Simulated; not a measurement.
Theory: DFT PBE, scalar-relativistic, plane waves, PAW. All cells share a 420 eV cutoff and Γ-centred k meshes spaced at most about 0.3 Å⁻¹ (about 0.25 or finer for metals, 2π included). Collinear spin in cells that started with moments and kept them past the coarse steps, no spin elsewhere.

All energies are static (0 K, no zero-point motion).

Compare these two cells of Al2CrN3, each relaxed at this level.

A. (site moments Cr 1.7 μB)

```cif
data_structure
_symmetry_space_group_name_H-M 'P3m1'
_symmetry_Int_Tables_number 156
_cell_length_a 3.1086
_cell_length_b 3.1086
_cell_length_c 7.7125
_cell_angle_alpha 90.000
_cell_angle_beta 90.000
_cell_angle_gamma 120.000
_cell_volume 64.54
loop_
_atom_site_label
_atom_site_type_symbol
_atom_site_symmetry_multiplicity
_atom_site_Wyckoff_symbol
_atom_site_fract_x
_atom_site_fract_y
_atom_site_fract_z
_atom_site_occupancy
Al1 Al 1 a 0.00000 0.00000 0.99971 1
Al2 Al 1 c 0.66667 0.33333 0.32868 1
Cr1 Cr 1 b 0.33333 0.66667 0.66871 1
N1 N 1 b 0.33333 0.66667 0.92405 1
N2 N 1 c 0.66667 0.33333 0.57949 1
N3 N 1 a 0.00000 0.00000 0.24936 1
```

B. (site moments Cr 2.3 μB)

```cif
data_structure
_symmetry_space_group_name_H-M 'I4/mmm'
_symmetry_Int_Tables_number 139
_cell_length_a 2.9074
_cell_length_b 2.9074
_cell_length_c 12.3344
_cell_angle_alpha 90.000
_cell_angle_beta 90.000
_cell_angle_gamma 90.000
_cell_volume 104.26
loop_
_atom_site_label
_atom_site_type_symbol
_atom_site_symmetry_multiplicity
_atom_site_Wyckoff_symbol
_atom_site_fract_x
_atom_site_fract_y
_atom_site_fract_z
_atom_site_occupancy
Al1 Al 4 e 0.50000 0.50000 0.16645 1
Cr1 Cr 2 a 0.00000 0.00000 0.00000 1
N1 N 4 e 0.00000 0.00000 0.16866 1
N2 N 2 b 0.50000 0.50000 0.00000 1
```

Problem. Which would you expect to be lower, and how large is the difference?

Solution. A is lower, by 53 meV/atom. A has Al and Cr ordered on zinc blende sites, space group P3m1 (No. 156), 10.8 Å³/atom and no gap on its mesh; B has Al and Cr ordered on rock salt sites, space group I4/mmm (No. 139), 8.7 Å³/atom and no gap. Counting N atoms around Al and Cr (those within 1.25 times the shortest such distance or 1.15 times the sum of covalent radii), A has Al 4, Cr 4 and B has Al 6, Cr 6. The lower one is the more open, so pressure narrows the difference. In A, around Al on its first site lie 4 N at 1.89–1.93 Å; Cr is surrounded by 4 N at 1.92–1.97 Å; N on its first site is surrounded by 3 Al at 1.89 Å and 1 Cr at 1.97 Å; 3 more sites not described. In B, Al is surrounded by 6 N at 2.03–2.06 Å; around Cr lie 6 N at 2.06–2.08 Å; N on a site of symmetry 4mm has 5 Al at 2.03–2.06 Å and 1 Cr at 2.08 Å; 1 more site not described. Both come from invented guesses.

Another magnetic order may lie lower. Cells relaxed within their symmetry can be saddle points.

Time and hardware: of two of the runs behind this (PBE cell relaxation; inputs of 6 atoms), the shorter took 8.5 min of wall time and the longer 17 min, on one thread of Intel Xeon at 2.5 GHz (Skylake/Cascade Lake). Launch command: `dft run input.yaml --threads 1 --pin off --max-ram 2560MiB --backend cpu --events-out ev --progress --plain --runs-dir out`. The hosts were shared with other jobs. The program was a development build.
